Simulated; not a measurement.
**Structure optimisation: phosphorus, diamond**

Theory: DFT, PBE, plane waves (420 eV) with PAW, scalar-relativistic.

k-point mesh 10×10×10, Fermi-Dirac smearing 0.1 eV, no spin polarisation. Cell and atoms relax.

Starting structure:

```yaml
crystal:
  lattice:
    - [0.0, 2.7391031705, 2.7391031705]
    - [2.7391031705, 0.0, 2.7391031705]
    - [2.7391031705, 2.7391031705, 0.0]
  atoms:
    - { symbol: P, position: [0.125, 0.125, 0.125] }
    - { symbol: P, position: [0.875, 0.875, 0.875] }
hamiltonian:
  xc: pbe
  pseudopotentials:
    kind: paw
    paw:
      P: "pseudopotentials/P.paw"
basis:
  ecutwfc: 420
  fft_grid_basis: typed
kpoints:
  mp_grid: { grid: [10, 10, 10], shift: [0, 0, 0] }
magnetization:
  spin_polarized: false
scf:
  occupations: { method: fermi_dirac, width: 0.1 }
relax:
  max_steps: 60
  f_tol: 0.01
  cell: {}
```

Problem. What cell does the relaxation end in?

Solution. Fd-3m with a = 5.478 Å; 20.55 Å³ per atom against 20.55 at the start (0.0 %).

Problem. How much energy does the relaxation gain?

Solution. 0.0 meV per atom.

Cost: the PBE relaxation behind this (2 atoms in its input) needed 5.5 s of wall time on one thread of Intel Xeon Platinum 8259CL (Skylake/Cascade Lake). The host was shared, so the time is rough. The program was a development build.
